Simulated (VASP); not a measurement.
Write the native input for VASP 6.6.1 that does the following.

| Property | Result |
| --- | --- |
| Task | single point |
| Functional | PBE |
| Potentials or basis | VASP PAW PBE potentials, release 64 (Sc_sv) |
| Cutoff | 230 eV |
| k mesh | 16 × 16 × 8 |
| Occupations | methfessel-paxton, width 0.1 eV |
| Spin | no spin polarisation |
| Dipole correction | no |
| Further INCAR settings | ALGO = Normal; EDIFF = 1e-07; NBANDS = 30 |

The structure of Sc (an interface model) lies in POSCAR:

```
Sc                                      
1.0
    3.2858043600      0.0000000000      0.0000000000
   -1.6429021800      2.8455900700      0.0000000000
    0.0000000000      0.0000000000     10.3271964797
  Sc            
     4
Direct
     0.0000000000000000    0.0000000000000000    0.0000000000000000
     0.3333330000000032    0.6666669999999968    0.2500000000000000
     0.6666669999999968    0.3333330000000032    0.5000000000000000
     0.3333330000000032    0.6666669999999968    0.7500000000000000
```

The cell was built by a generator and needn't be a form met in nature.

The input as run:

INCAR

```
SYSTEM = Sc
ALGO     = Normal         ! electronic algorithm
EDIFF    = 1E-7           ! SCF threshold, eV
ENCUT    = 230            ! plane-wave cutoff, eV
GGA      = PE             ! functional
ISIF     = 2              ! what is computed and relaxed
ISMEAR   = 1              ! smearing method
KPAR     = 2            
LASPH    = .TRUE.         ! aspherical terms in the spheres
LCHARG   = .FALSE.        ! write CHGCAR
LREAL    = .FALSE.        ! projectors in reciprocal space
LWAVE    = .FALSE.        ! write WAVECAR
NBANDS   = 30             ! bands
NELM     = 60             ! most SCF steps
PREC     = Accurate       ! precision mode
SIGMA    = 0.1            ! smearing width, eV
```

KPOINTS

```
k-points
0
G
  16 16 8
  0 0 0
```

Potentials or basis: VASP PAW PBE potentials, release 64 (Sc_sv).

Run with:

```sh
$ cat potpaw_PBE.64/Sc_sv/POTCAR > POTCAR
$ mpirun -np 2 vasp_std > vasp.out
```

It gave:

```json
{
  "Band gap on the k mesh": "none (metal or under the smearing width)"
}
```

Run time: 70 s on 2 MPI ranks on Intel(R) Xeon(R) Platinum 8259CL CPU @ 2.50GHz (Skylake/Cascade Lake) (shared host), peak memory 0.19 GiB a rank.
